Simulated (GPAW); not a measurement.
Crystal: HoTe.

```
CELL_PARAMETERS angstrom
0.00000 3.35540 3.35540
3.35540 0.00000 3.35540
3.35540 3.35540 0.00000
ATOMIC_POSITIONS crystal
Ho 0.00000 0.00000 0.00000
Te 0.25000 0.25000 0.25000
```

The cell comes from a database or a generator and needn't be the stable form of this composition.

Base run:

| Quantity | Value |
| --- | --- |
| Program | GPAW 26.7.0 |
| Functional | PBE |
| Potentials or basis | GPAW PAW data sets (gpaw-data 1.2.1) |
| Cutoff | 800 eV |
| Basis | pw |
| k mesh | 5 × 5 × 5 |
| Occupations | gaussian, width 0.05 eV |
| Spin | collinear spin, random start |
| Starting moments | [4.68, 0.0] μB |

Its results: band gap on the k mesh none (metal or under the smearing width); pressure 5.7 GPa; net moment 3.01 μB per cell; site moments Ho +3.27; Te -0.00 μB.

Q: The run is repeated on the same cell with these changes: moments at the start from [4.68, 0.0] to [-0.43, 0.0]; hubbard terms from none to Ho f U = 3 eV. What comes out?

A: Band gap on the k mesh none (metal or under the smearing width); pressure 7.0 GPa; net moment -3.01 μB per cell; site moments Ho -3.16; Te +0.01 μB.

Caveats: one-centre terms of the f shell are cut off; the magnetic or orbital state may not be the lowest; spin-orbit coupling is left out, which moves the levels of the heavy elements; without U or exact exchange the f levels are misplaced, which can close gaps and shift moments and volumes (some runs).

Wall time of the runs with 2 atoms in the input: PBE+U single point, 81 s on one thread of Intel Xeon Platinum 8259CL (Skylake/Cascade Lake); PBE single point, 2.1 min on one thread of Arm Neoverse V1. The times give a sense of scale, and aren't a controlled comparison. The hosts were shared, so the times are rough.
